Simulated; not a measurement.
# Y3ScO6: competing structures

All numbers below come from DFT PBE, scalar-relativistic, plane waves, PAW. All cells share a 420 eV cutoff and Γ-centred k meshes spaced at most about 0.3 Å⁻¹ (2π included). No spin polarisation.

Formation energies are uncorrected and refer to the elements' standard structures at the same level (O₂ as a molecule).

These are static total energies at zero pressure. The comparison covers the computed candidates alone. Kohn–Sham gaps at this level usually fall short of measured ones.

Invented guesses were relaxed alike, and ends that match in structure were merged. ΔE counts from the first row. Coordination counts O atoms around Sc and Y (those within 1.25 times the shortest such distance or 1.15 times the sum of covalent radii; a plus sign parts nearer from farther groups; a slash parts the counts of unlike sites). The ends were matched against large subsets of the Crystallography Open Database and the Materials Project, so a missing match doesn't prove that a structure is unreported.

```csv
#,reached from,type and space group,atoms,Å³/atom,coordination,ΔE (meV/atom),gap on mesh (eV),in databases,checks
1,Y and Sc ordered on corundum sites,R3 (No. 146),10,14.0,"Y 6, Sc 6",0,4.60,no match,no imaginary mode on a 2×2×2 q mesh
2,"a relaxed cell, shaken at random and relaxed again",R3m (No. 160),10,13.9,"Y 3+4/4+3, Sc 5",23,2.98,no match,-
3,Y/Sc ordered on a cell of Y2O3,P3m1 (No. 156),10,13.1,"Y 3+4/4+3/7, Sc 4+3",52,3.62,no match,-
```

The lowest: Space group R3 (No. 146), trigonal, a = 5.695 Å, c = 14.925 Å. Y on its first site is surrounded by 3 O at 2.21 Å and 3 O at 2.37 Å; Y on its second site has 6 O at 2.23–2.37 Å, 1 Y at 3.25 Å and 3 Sc at 3.36 Å; Y on its third site has 6 O at 2.26–2.36 Å, 1 Sc at 3.21 Å, 3 Y at 3.38 Å, 3 O at 3.70 Å, 3 Sc at 3.73 Å and 3 O at 3.84 Å; around Sc lie 6 O at 2.11–2.22 Å, 4 Y at 3.21–3.36 Å and 3 Y at 3.73 Å; O on its first site has 1 Sc at 2.11 Å and 3 Y at 2.26–2.37 Å; 1 more site not described. Its energy over the elements is −3.511 eV/atom. A negative formation energy is needed for stability but isn't enough: competing phases decide. An observed structure of this formula, if there is one, may be missing.

```
Y Sc O
1.0
     2.84748    1.64399    4.97490
    -2.84748    1.64399    4.97490
     0.00000   -3.28798    4.97490
Y Sc O
3 1 6
Direct
  0.14125 0.14125 0.14125
  0.35877 0.35877 0.35877
  0.86118 0.86118 0.86118
  0.64638 0.64638 0.64638
  0.27588 0.93545 0.53977
  0.02962 0.45708 0.75463
  0.45708 0.75463 0.02962
  0.53977 0.27588 0.93545
  0.93545 0.53977 0.27588
  0.75463 0.02962 0.45708
```

The second: Space group R3m (No. 160), trigonal, a = 3.634 Å, c = 36.328 Å. Around Y on its first site lie 3 O at 2.22 Å, 4 O at 2.49–2.59 Å, 1 O at 3.49 Å and 3 Sc at 3.57 Å; around Y on its second site lie 3 O at 2.23 Å, 4 O at 2.45–2.50 Å, 9 Y at 3.63–3.67 Å and 3 Sc at 3.85 Å; Sc has 1 O at 1.96 Å, 4 O at 2.12–2.16 Å, 3 Y at 3.57 Å, 6 Sc at 3.63 Å and 3 Y at 3.85 Å; O on its first site is surrounded by 3 Sc at 2.12 Å and 1 Y at 2.59 Å; 6 more sites not described. Counting O atoms around Sc and Y, the first has Y 6, Sc 6 and the second has Y 3+4/4+3, Sc 5. Shaken at random and relaxed again, row 1 came back. Shaken at random and relaxed again, row 3 falls into row 2, 29 meV/atom lower, so it is a saddle point or a shallow minimum. Cells without such a test can be saddle points.

```
CELL_PARAMETERS angstrom
1.81711 1.04911 12.10918
-1.81711 1.04911 12.10918
0.00000 -2.09821 12.10918
ATOMIC_POSITIONS crystal
Y 0.16058 0.16058 0.16058
Y 0.32538 0.32538 0.32538
Y 0.90920 0.90920 0.90920
Sc 0.74772 0.74772 0.74772
O 0.08930 0.08930 0.08930
O 0.25659 0.25659 0.25659
O 0.80709 0.80709 0.80709
O 0.97156 0.97156 0.97156
O 0.69368 0.69368 0.69368
O 0.53079 0.53079 0.53079
```

Some structure types and database cells were kept out of the candidates from the start, so a known form may be missing.
